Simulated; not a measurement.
## Mg₂ZnS₃: from a guess to a relaxed structure

All numbers below come from DFT PBE, scalar-relativistic, plane waves, PAW. Cutoff 420 eV, Gaussian smearing, Γ-centred meshes. Cell and atoms relax first on a coarse mesh, the cell is then made exact in the group found at 0.06 to 0.08 Å, and last on a converged mesh; the steps can't lower the symmetry of their start. No spin polarisation.

The guess for Mg₂ZnS₃ was proposed by analogy with related compounds (Cmc2_1, No. 36). Its size is a guess.

```
CELL_PARAMETERS angstrom
5.85000 -3.37500 0.00000
5.85000 3.37500 0.00000
0.00000 0.00000 6.30000
ATOMIC_POSITIONS crystal
Mg 0.16600 0.50000 0.00000
Mg 0.50000 0.83400 0.00000
Mg 0.83400 0.50000 0.50000
Mg 0.50000 0.16600 0.50000
Zn 0.83300 0.16700 0.00000
Zn 0.16700 0.83300 0.50000
S 0.15000 0.85000 0.88000
S 0.51000 0.17000 0.89000
S 0.83000 0.49000 0.89000
S 0.85000 0.15000 0.38000
S 0.17000 0.51000 0.39000
S 0.49000 0.83000 0.39000
```

Formation energies are uncorrected and refer to the elements' standard structures at the same level.

Question: Which structure results?

Answer: The symmetry stays Cmc2_1 (No. 36). The volume per atom grows by 6.7 %, from 20.7 to 22.1 Å³. The shortest distance goes from 2.27 Å (Zn–S) to 2.36 Å (Zn–S). Conventional cell: a = 11.955 Å, b = 6.901 Å, c = 6.434 Å. Mg has 4 S at 2.46–2.47 Å; Zn has 4 S at 2.36–2.37 Å; around S on a site of symmetry m lie 2 Zn at 2.36–2.37 Å and 2 Mg at 2.46 Å; S on a site of symmetry 1 is surrounded by 1 Zn at 2.37 Å and 3 Mg at 2.46–2.47 Å.

```cif
data_structure
_symmetry_space_group_name_H-M 'Cmc2_1'
_symmetry_Int_Tables_number 36
_cell_length_a 11.9554
_cell_length_b 6.9007
_cell_length_c 6.4342
_cell_angle_alpha 90.000
_cell_angle_beta 90.000
_cell_angle_gamma 90.000
_cell_volume 530.82
loop_
_atom_site_label
_atom_site_type_symbol
_atom_site_symmetry_multiplicity
_atom_site_Wyckoff_symbol
_atom_site_fract_x
_atom_site_fract_y
_atom_site_fract_z
_atom_site_occupancy
Mg1 Mg 8 b 0.83492 0.66866 0.50374 1
Zn1 Zn 4 a 0.00000 0.16336 0.50484 1
S1 S 4 a 0.00000 0.84415 0.37303 1
S2 S 8 b 0.83844 0.32846 0.38732 1
```

Question: How does it come out in energy, and is it a metal?

Answer:

| Item | Value |
| --- | --- |
| Formation energy | −1.226 eV/atom |
| Gap on the 4×4×4 mesh of the 12-atom cell | 2.97 eV |

A negative formation energy is needed for stability but isn't enough: competing phases decide.

The last run used Gaussian smearing of 0.02 eV. Kohn–Sham gaps at this level usually fall short of measured ones. The reference form of S is held partly by dispersion forces, which this level lacks. A later test with randomly moved atoms came back to the same energy, though modes that don't fit the test's cell weren't probed.

Timing: of two of the runs behind this (PBE cell relaxation; inputs of 12 atoms), the shorter took 20 s of wall time and the longer 66 s, on one thread of Intel Xeon Platinum 8375C (Ice Lake). Launch command: `dft run input.yaml --threads 1 --pin off --max-ram 2560MiB --backend cpu --events-out ev --progress --plain --runs-dir out`. The hosts were shared, and the program was a development build.
